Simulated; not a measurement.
**SnAs: single run**

Run with:

```bash
dft run input.yaml --threads 1 --pin off --max-ram 2560MiB --backend cpu --events-out ev --progress --plain --runs-dir out
```

input.yaml:

```yaml
crystal:
  lattice:
    - [-0.08896915, 2.9462678, 3.08827386]
    - [2.95858795, 0.03926833, 2.96003638]
    - [3.02819345, 2.88763583, -0.03033718]
  atoms:
    - { symbol: Sn, position: [0.986042, 0.980009, 0.993065] }
    - { symbol: As, position: [0.244858, 0.223932, 0.24024] }
kpoints:
  mp_grid: { grid: [5, 5, 5], shift: [0.0, 0.0, 0.5] }
magnetization:
  spin_polarized: false
scf:
  occupations: { method: fermi_dirac }
hamiltonian:
  pseudopotentials: { kind: paw }
  xc: r2scan
basis:
  ecutwfc: "400 eV"
output:
  forces: true
  stress: true
  eigenvalues: true
```

Origin of the cell: a known structure type with other elements, at an estimated volume, so it need not be a known compound.

The smearing width isn't typed, so it takes its default of 0.1 eV.

Output (shortened):

```
Warning: basis.ecutwfc = 400 eV is below the records' recommended 500 eV, and the density's cutoff is lower with it unless basis.ecutrho_ratio is high enough to keep the records' density cuto […]
Pseudopotentials: kind: paw
Pseudopotential: Sn, paw, valence charge 14, recommended cutoff 500 eV (meta_gga), Sn.paw
Pseudopotential: As, paw, valence charge 15, recommended cutoff 500 eV (meta_gga), As.paw
Functional definition: r2SCAN
  exchange = r2scan_x(k0 = k0, k1 = k1, a1 = a1)
  correlation = r2scan_c
Crystal: 2 atoms, lattice volume = 53.451 Å³
Basis set: ecut = 400 eV, 955 PW (Γ), exchange–correlation on 120×120×120 points (64 copies of the dense FFT grid, shifted against one another)
Bands: 19, of which v1, the nominal top of the filled ones, is band 15 counted from 1 (14 counted from 0)
Symmetry: 1 space group operations
[… 8 lines left out …]
Initial density: superposition of atomic densities (neutral atoms: chi_scale 0, normalization atom), corrected by the library's trained network
Functional: x = r2scan, c = r2scan; τ floored in thin density (d = 2e-4 eV/Å³)
SCF iter   1: F=—  HF=-10902.605952 eV  Δρ=5.64e-3  dr2=1.17e-2  dr2_τ=4.20e-3
SCF iter   2: F=—  HF=-10902.619671 eV  Δρ=2.36e-3  dr2=3.44e-3  dr2_τ=6.67e-5
SCF iter   3: F=—  HF=-10902.616831 eV  Δρ=9.29e-4  dr2=6.95e-4  dr2_τ=6.16e-6
SCF iter   4: F=—  HF=-10902.616729 eV  Δρ=4.35e-4  dr2=7.96e-5  dr2_τ=1.06e-6
SCF iter   5: F=—  HF=-10902.616723 eV  Δρ=1.09e-4  dr2=1.05e-5  dr2_τ=2.27e-7
SCF iter   6: F=—  HF=-10902.616721 eV  Δρ=2.95e-5  dr2=7.77e-7  dr2_τ=1.38e-8
SCF iter   7: F=—  HF=-10902.616721 eV  Δρ=1.43e-5  dr2=1.41e-7  dr2_τ=4.81e-9
SCF iter   8: F=-10902.616721 eV  HF=-10902.616721 eV  Δρ=4.00e-6  dr2=8.87e-9  dr2_τ=1.96e-10
SCF 1 converged in 8 iterations: F = -10902.616721 eV  dr2 = 8.87e-9
SCF converged after 8 iterations
Free energy (F): -10902.616721 eV
Harris-Foulkes:  -10902.616721 eV  (|F-HF|=1.07e-8)
Internal energy: -10902.566449 eV  (E = F + TS)
E sigma→0 (E₀):  -10902.591585 eV
Entropy (-TS):   -0.050272 eV (-25.136 meV/atom)
Fermi energy:    10.035505 eV
--- Per-component energies (eV) ---
  E_band       = -373.772276
  E_kinetic    = 292.872153
  E_local      = -2968.684691  (includes V_loc(G=0)·N_el)
  E_nonlocal   = -702.762534
  E_hartree    = 1663.973559
  E_xc         = -450.109875
  E_vxc        = -190.677069  (∫ρ·V_xc dr)
  E_paw        = -6007.038790  (= ΣΔE_a)
  E_vpaw       = -143.620543  (= ΣTr[D̂ρ^β])
  E_aug_tail   = 0.000002  (compensation charges beyond the density's cutoff)
  E_vtau       = 11.152828  (kinetic-family band-sum trace: ∫τ·v_τ [+ j·A + Jᵃ·Aᵃ] dr)
  E_ewald      = -2730.094187
  E_core_change = -0.722088  (= ΣΔE_core)
  E_smearing   = -0.050272  (= −TS)
  Σ components = -10902.616721   (vs F -10902.616721, Δ=0.00e0)
--- Forces (eV/Å), atoms counted from 1 ---
  atom   1  Sn     0.356455    -0.774367    -0.064911
  atom   2  As    -0.356460     0.774374     0.064914
  max |Σ_I F_I| component: 7.10e-6 eV/Å
--- Stress (GPa, compression-positive) ---
       12.351598      -0.843726      -0.194469
       -0.843726       8.245955       0.643795
       -0.194469       0.643795      12.649171
  P = ⅓ Tr σ = 11.0822 GPa (110.822 kbar)
```

Caveats: no moments, though an odd count or open d shells may carry them; the cutoff lies below the datasets' advice; the k mesh is coarse if the cell is a metal.

Time: 5.9 s of wall time on 1 CPU thread(s) of a shared host, from the program's own first density.
